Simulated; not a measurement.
## EuF₂ in the fluorite structure

Method: PBE, scalar-relativistic; collinear spin; PAW, 420 eV, 10×10×10 k-mesh, Gaussian smearing of 0.05 eV; PAW files: the program's generated set soft_2.

```
CELL_PARAMETERS angstrom
0.00000 2.93889 2.93889
2.93889 0.00000 2.93889
2.93889 2.93889 0.00000
ATOMIC_POSITIONS crystal
Eu 0.00000 0.00000 0.00000
F 0.25000 0.25000 0.25000
F 0.75000 0.75000 0.75000
```

The start was a prototype's sites filled with these elements; the Crystallography Open Database holds the compound in this structure.

The geometry is fixed. Moments are started on Eu in several ways. q is the propagation vector of an order in a doubled cell, in units of this cell's reciprocal vectors; doubled cells take an equivalent mesh or are counted from a ferromagnetic run in the same cell, unless said otherwise. Energies count from the first row, the state in which the cell was relaxed.

The starts:
- ferromagnetic
- no spin polarisation
- antiparallel, q = (0, 0, 1/2)
- antiparallel, q = (0, 1/2, 1/2)

**Question.** Which start ends lowest?

**Answer.** None is resolved: all magnetic starts end within 0.3 meV/atom of each other.

```
                          start  largest typed moment (μB)  ΔE (meV/atom)  gap on the mesh (eV)  P (GPa)  final spin moments (μB)
                  ferromagnetic                      7.42*            0.0                 metal      0.0                  Eu 6.75
           no spin polarisation                       0.00         2510.0                 metal     -4.0                     none
  antiparallel, q = (0, 0, 1/2)                       7.00            0.2                 metal      0.0           Eu 6.76, -6.76
antiparallel, q = (0, 1/2, 1/2)                       7.00            0.3                 metal      0.0           Eu 6.76, -6.76
```

A star marks runs that didn't start from the typed moments alone: the program put its own moment for the open shell in their place.

The row without spin polarisation prices the pairing of the open shell's electrons, not a magnetic ordering energy.

Only orders that fit these small cells were tried, so the real crystal's order may be another.

Hund's first rule gives Eu²⁺ with 7 f electrons 7 unpaired spins, a spin moment of 7 μB; the run has 6.75 μB on Eu (atomic spheres) and 7.00 f electrons on orthogonalised orbitals. The moment is close to the ion's, so in this run the shell is localised and nearly fully polarised.

Without a U or exact exchange the f states pile up at the Fermi level, so the metal found here may be the functional's error. Scalar-relativistic only: spin–orbit splittings of the heavy atoms' levels are missing. Site moments are of spin, integrated over atomic spheres.

Time and hardware: 6 of the runs behind this (inputs of 3 to 6 atoms) took 2.3 to 21 s of wall time each (median 13 s), on 2 threads of AMD EPYC 7R43 (Zen 3). Launch command: `dft run input.yaml --threads 2 --pin off --max-ram 2662MiB --backend cpu --events-out ev --progress --plain --runs-dir out`. The hosts were shared, and the program was a development build.
